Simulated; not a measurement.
**Is this YbF2 stable against decomposition?**

The calculation used an electronic-structure code, DFT PBE, scalar-relativistic, plane waves, PAW. All cells share a 420 eV cutoff and Γ-centred k meshes spaced about 0.3 Å⁻¹ or finer (0.25 for metals, 2π included). Spin is collinear.

The zero of energy is the elements' standard structures at the same level (F₂ as a molecule); no fitted shifts are applied.

All energies are static (0 K, no zero-point motion). In such compounds of Yb a zero gap at this level may well be an artefact, since no Hubbard U is applied. The magnetic state reached may not be the lowest.

The competitors are the elements and 1 reference phase of this chemical system (from databases or known types: YbF3), relaxed at the same level; other known phases may be missing.

The candidate was reached from: CdF2 type (Fm-3m).

```
Yb F
1.0
     0.00000    2.82317    2.82317
     2.82317    0.00000    2.82317
     2.82317    2.82317    0.00000
Yb F
1 2
Direct
  0.00000 0.00000 0.00000
  0.25000 0.25000 0.25000
  0.75000 0.75000 0.75000
```

Q: Is it stable, and against what?

A: Stable against them. Its formation energy is -3.653 eV/atom. The lowest competing mixture at this composition is this:

| phase | space group | source | share of atoms | ΔE_f (eV/atom) |
| --- | --- | --- | --- | --- |
| Yb | - | element | 0.1111 | 0.000 |
| YbF3 | Pnma (No. 62) | COD | 0.8889 | -3.583 |

The mixture lies at -3.185 eV/atom, and the candidate lies 0.47 eV/atom below it. The candidate matches no cell in the subsets of the Crystallography Open Database and the Materials Project at hand. So it is stable against the phases compared, though an unlisted phase or errors of the functional could undo that. Phonons aren't part of this comparison. It has the fluorite type.
